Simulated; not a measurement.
A sheet of BeS under strain

A free-standing layer, 2 atoms in a cell of 3.441 × 3.441 Å at 120° (honeycomb type), 0.00 Å between its outer nuclei, built from a prototype, its stability not tested in these runs. The program: PBE+D3(BJ), PAW, 420 eV, 9×9×1 mesh. It is strained by x per cent equally along both axes, atoms relaxed; y is the tensile stress along x per length. Symmetry keeps the layer flat. The small cell can't ripple, as a free sheet would under compression.

```
x (%) y (N/m)
 -4.0    -5.51
 -2.0    -2.48
  0.0     0.00
  2.0     2.03
  4.0        ?
  7.0     5.54
```

**Question.** Fit y = c1 x + c2 x² to the other rows, give the stiffness, and predict the missing row.

**Answer.** Least squares on the rows shown. y = 1.158 x − 0.05264 x². The stiffness C11 + C12 is 100 c1 = 116 N/m, and the parabola would peak at x = 11 %, far outside the rows, so that is no strength. At x = 4.0 the fit asked for gives 3.79 N/m. The run gave 3.67 N/m, so the fit is 0.12 N/m too high, 1.1 % of the span of the series, against an rms of 0.05 N/m on the fitted rows. With a term in x³ added, a fit to the same known rows predicts 3.66 N/m, so most of the miss is curvature that the known rows already hold.

Wall time of the runs with 2 atoms in the input, where recorded: PBE+D3(BJ) relaxation (5 runs), 7.9 to 11 s each; PBE+D3(BJ) cell relaxation, 12 s. They ran on one thread (processor not recorded). The times give a sense of scale, and aren't a controlled comparison. The program was a development build.
